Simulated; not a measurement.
BaZnAsF, a cell with a point defect

```yaml
crystal:
  lattice:
    - [4.21512, 0.00497, 0.00790]
    - [0.00497, 4.19548, 0.00180]
    - [0.01797, 0.00410, 9.57780]
  atoms:
    - { symbol: Ba, position: [0.28499, 0.24955, 0.32661] }
    - { symbol: Ba, position: [0.69752, 0.73288, 0.67615] }
    - { symbol: As, position: [0.23134, 0.73237, 0.01221] }
    - { symbol: Zn, position: [0.75314, 0.26143, 0.01060] }
    - { symbol: As, position: [0.80268, 0.68244, 0.12446] }
    - { symbol: Zn, position: [0.19484, 0.18182, 0.86711] }
    - { symbol: F, position: [0.26778, 0.82630, 0.53078] }
    - { symbol: F, position: [0.77631, 0.33167, 0.49399] }
```

Single point with PBE, collinear spin. Cutoff 420 eV, PAW datasets, 4×4×2 (shifted by 0, 0, 0.5 steps) k mesh, fermi-dirac filling (width 0.1 eV).

The state carries no moments; the state need not be the lowest.

Question: Metal or insulator?

Answer: It is a metal, with about 2.2 states/eV a cell as the mean within 0.25 eV of the Fermi level.

Question: What does the stress say?

Answer: The pressure is 13.8 GPa (compression positive), so with the atoms held at these fractions the cell would first expand; the forces are large, so a full relaxation may end otherwise. The principal stresses 7.1, 14.1, 20.2 GPa differ, so its shape would change too.

Question: What is the formation energy?

Answer: -1.24 eV an atom against the elements' usual phases (free molecules for gases, crystals otherwise, with no correction for O₂ or N₂), so it is bound against them; other compounds may still compete. Relaxing would lower it.

Question: Which atom feels the largest force, and which way?

Answer: The largest is on As5: 7.80 eV/Å, components (-3.65, 3.27, 6.07). It makes 136° with the line to a nearest neighbour, Zn4 at 2.09 Å, pointing away from it.

Question: What do density and ELF say about some of the short contacts?

Answer: Zn–As at 2.09 Å: least valence density 0.77 e/Å³ and ELF 0.48 there. As–As at 2.11 Å: least valence density 0.89 e/Å³ and ELF 0.68 there. Ba–F at 2.32 Å: least valence density 0.44 e/Å³ and ELF 0.17 there. These are pseudo-fields; inside the PAW spheres they differ from the all-electron ones.

Origin: a cell with a point defect, so it need not be a known compound. Caveats: the input typed no starting moments; the k mesh is coarse if the cell is a metal; atoms or cell far from equilibrium.

The run behind this (8 atoms in its input) took 36 s on one thread (processor not recorded). The program was a development build.
